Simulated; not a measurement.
An input:

```yaml
crystal:
  lattice:
    - [3.3244992484, 0.0, 0.0]
    - [0.0, 3.3244992484, 0.0]
    - [0.0, 0.0, 3.3244992484]
  atoms:
    - { symbol: Na, position: [0.0, 0.0, 0.0] }
hamiltonian:
  xc: r2scan
  pseudopotentials:
    kind: paw
    paw:
      Na: "pseudopotentials/Na.paw"
basis:
  ecutwfc: 500
  fft_grid_basis: typed
kpoints:
  mp_grid: { grid: [10, 10, 10], shift: [0, 0, 0] }
magnetization:
  spin_polarized: false
scf:
  occupations: { method: fermi_dirac, width: 0.1 }
  lower_state_search: "off"
output:
  stress: true
  write_density: true
  write_potential: true
  elf: true
  volumetric_format: npy
```

Output

```
Engine: dft, x86_64-unknown-linux-gnu
Pseudopotentials: kind: paw
Pseudopotential: Na, paw, valence charge 9, recommended cutoff 500 eV (meta_gga) 
Functional definition: r2SCAN
  parameter k0 = 0.174
  parameter k1 = 0.065
  parameter a1 = 4.9479
  exchange = r2scan_x(k0 = k0, k1 = k1, a1 = a1)
  correlation = r2scan_c
Crystal: 1 atoms, lattice volume = 36.743 Å³
Basis set: ecut = 500 eV, 925 PW (Γ), exchange–correlation on 100×100×100 points (64 copies of the dense FFT grid, shifted against one another)
Bands: 9, of which v1, the nominal top of the filled ones, is band 5 counted from 1 (4 counted from 0)
Symmetry: 48 space group operations
Space group: Pm-3m (ITA 221), of the structure as read, at distance tolerance 3.3e-5 Å
k-points: 56 of 1000
Non-local potential: Na, projectors of the file, l = 0: 3, l = 1: 2, l = 2: 1
PAW form: soft (Blöchl's): semilocal exchange-correlation on the pseudo side does not see the compensation charge
PAW frozen core: Na, regenerated for the run's functional (the file was generated under x = pbe(κ = 0.804, μ = 0.2195149727645171), c = pbe(β = 0.06672455060314922))
PAW one-centre angular grid: Na, 302 points (default); XC on 339 of its mesh's 2595 points in the sphere
Initial density: superposition of atomic densities (neutral atoms: chi_scale 0, normalization atom), corrected by the library's trained network
Initial wavefunctions: pseudopotential atomic-orbital guess
Functional: x = r2scan, c = r2scan; τ floored in thin density (d = 2e-4 eV/Å³)
SCF iter   1: F=-1488.488698 eV  HF=-1488.496254 eV  |F-HF|=7.56e-3  |Δ(HF+E_count)|=         —  Δρ=7.19e-3  dr2=9.07e-3  dr2_τ=1.24e-4  ethr=1.77e-3  ⟨swp⟩=5.2  Hψ=3311  notcnv=0
SCF iter   2: F=-1488.492111 eV  HF=-1488.491699 eV  |F-HF|=4.12e-4  |Δ(HF+E_count)|=   4.55e-3  Δρ=2.50e-3  dr2=1.67e-3  dr2_τ=3.07e-4  ethr=1.01e-4  ⟨swp⟩=2.0  Hψ=1396  notcnv=0  defer=9
SCF iter   3: F=-1488.492443 eV  HF=-1488.492345 eV  |F-HF|=9.86e-5  |Δ(HF+E_count)|=   6.46e-4  Δρ=6.18e-4  dr2=1.56e-4  dr2_τ=1.30e-5  ethr=1.86e-5  ⟨swp⟩=2.1  Hψ=769  notcnv=0  defer=9
SCF iter   4: F=-1488.492453 eV  HF=-1488.492453 eV  |F-HF|=1.66e-7  |Δ(HF+E_count)|=   1.09e-4  Δρ=3.28e-5  dr2=3.66e-7  dr2_τ=1.16e-7  ethr=1.73e-6  ⟨swp⟩=1.8  Hψ=579  notcnv=0  defer=9
iter 5 did not close the SCF: its close was put off for the readings that it lacked (scf_convergence_deferred on its scf_iter line)
SCF iter   5: F=-1488.492454 eV  HF=-1488.492454 eV  |F-HF|=3.78e-9  |Δ(HF+E_count)|=   7.32e-8  Δρ=4.05e-6  dr2=1.55e-9  dr2_τ=1.24e-9  ethr=4.07e-9  ⟨swp⟩=2.5  Hψ=750  notcnv=0  defer=9
SCF iter   6: F=-1488.492454 eV  HF=-1488.492454 eV  |F-HF|=3.71e-11  |Δ(HF+E_count)|=   4.78e-9  Δρ=4.52e-7  dr2=4.03e-11  dr2_τ=2.12e-11  ethr=1.72e-11  ⟨swp⟩=5.4  Hψ=2622  notcnv=0
SCF 1 converged in 6 iterations: F = -1488.492454 eV  dr2 = 4.03e-11
SCF converged after 6 iterations
Free energy (F): -1488.492454 eV
Harris-Foulkes:  -1488.492454 eV  (|F-HF|=3.71e-11)
Internal energy: -1488.478039 eV  (E = F + TS)
E sigma→0 (E₀):  -1488.485246 eV
Entropy (-TS):   -0.014415 eV (-14.415 meV/atom)
Fermi energy:    1.863522 eV
--- Per-component energies (eV) ---
  E_band       = -253.334032
  E_kinetic    = 120.188155
  E_local      = -1459.140013  (includes V_loc(G=0)·N_el)
  E_nonlocal   = 115.944511
  E_hartree    = 535.789201
  E_xc         = -35.766360
  E_vxc        = -53.799532  (∫ρ·V_xc dr)
  E_paw        = -267.746849  (= ΣΔE_a)
  E_vpaw       = -52.930023  (= ΣTr[D̂ρ^β])
  E_aug_tail   = -0.000000  (compensation charges beyond the density's cutoff)
  E_vtau       = 4.824451  (kinetic-family band-sum trace: ∫τ·v_τ [+ j·A + Jᵃ·Aᵃ] dr)
  E_ewald      = -497.720417
  E_core_change = -0.026267  (= ΣΔE_core)
  E_smearing   = -0.014415  (= −TS)
  E_closure    = 0.000000  (closes the sum)
  Σ components = -1488.492454   (vs F -1488.492454, Δ=0.00e0)
--- Stress (GPa, compression-positive) ---
        0.587221      -0.000000       0.000000
       -0.000000       0.587221       0.000000
        0.000000       0.000000       0.587221
  P = ⅓ Tr σ = 0.5872 GPa (5.872 kbar)
--- Band table (eV; the first three rows and the last of 56) ---
  k-point 0: bands = ["-53.9180", "-24.3021", "-24.3021", "-24.3021", "-1.6980", "10.9616", "10.9616", "12.7094", "12.7094"]
  k-point 1: bands = ["-53.9177", "-24.3079", "-24.3016", "-24.3016", "-1.5474", "9.4766", "11.1002", "12.8279", "12.8279"]
  k-point 2: bands = ["-53.9170", "-24.3230", "-24.3003", "-24.3003", "-1.0983", "7.3671", "11.5117", "13.1824", "13.1824"]
  k-point 55: bands = ["-53.9092", "-24.3466", "-24.3466", "-24.3466", "8.2131", "8.2131", "8.2131", "8.7286", "8.7286"]
```

Command:

```sh
dft run input.yaml --threads 1 --pin off --max-ram 3584MiB --backend cpu --events-out ev --progress --plain --runs-dir out
```

On 1 thread of Intel(R) Xeon(R) Platinum 8259CL CPU @ 2.50GHz (Skylake/Cascade Lake) (shared host) this took about 6.1 s of wall time and 6.1 s of CPU time.
